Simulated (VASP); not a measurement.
A VASP 6.6.1 single-point calculation on KH

INCAR

```
SIGMA = 0.02
PREC = Accurate
ISIF = 2
EDIFF = 1E-7
ISMEAR = -1
ENCUT = 520
NELM = 69
LASPH = .TRUE.
NSW = 0
IBRION = -1
LREAL = .FALSE.
ISYM = 3
GGA = PE
LWAVE = .FALSE.
NBANDS = 7
LCHARG = .FALSE.
```

KPOINTS

```
KPOINTS created by Atomic Simulation Environment
0
Gamma
8 8 8
0 0 0
```

POSCAR

```
K  H
 1.0000000000000000
     0.0000000000000000    2.8291145075731059    2.8291145075731059
     2.8291145075731059   -0.0000000000000000    2.8291145075731059
     2.8291145075731059    2.8291145075731059    0.0000000000000000
 K   H
   1   1
Cartesian
  0.0000000000000000  0.0000000000000000  0.0000000000000000
  2.8291145075731059  2.8291145075731059  2.8291145075731059
```

The recommended PBE PAW datasets give the neutral cell 10 valence electrons.

Command

```
mpirun -np 1 vasp_std
```

OSZICAR

```
N       E                     dE             d eps       ncg     rms          rms(c)
DAV:   1     0.518133379747E+02    0.51813E+02   -0.47337E+03   406   0.126E+03
DAV:   2    -0.345383117456E+01   -0.55267E+02   -0.54483E+02   434   0.275E+02
DAV:   3    -0.538598551806E+01   -0.19322E+01   -0.19322E+01   546   0.532E+01
DAV:   4    -0.545982418528E+01   -0.73839E-01   -0.73839E-01   581   0.740E+00
DAV:   5    -0.546100008045E+01   -0.11759E-02   -0.11759E-02   651   0.834E-01
```

Standard output (part)

```
POSCAR found type information on POSCAR K H
 POSCAR found :  2 types and       2 ions
 LDA part: xc-table for (Slater+PW92), standard interpolation
 POSCAR, INCAR and KPOINTS ok, starting setup
 WAVECAR not read
 entering main loop
|                     _     ____    _    _    _____     _                     |
|                    | |   | |_) | | |  | | | |  __    | |                    |
|                    |_|   |  _ <  | |  | | | | |_ |   |_|                    |
|                     _    | |_) | | |__| | | |__| |    _                     |
|     internal error in CHECK_FULL_KPOINTS: KPOINTS_FULL not properly         |
|     initialised                                                             |
|     If you are not a developer, you should not encounter this problem.      |
|     Please submit a bug report.                                             |
```

VASP stopped with an error.

The run took about 4.7 s on one core of a shared host (Intel Xeon Platinum 8488C) and held 0.13 GiB at most.
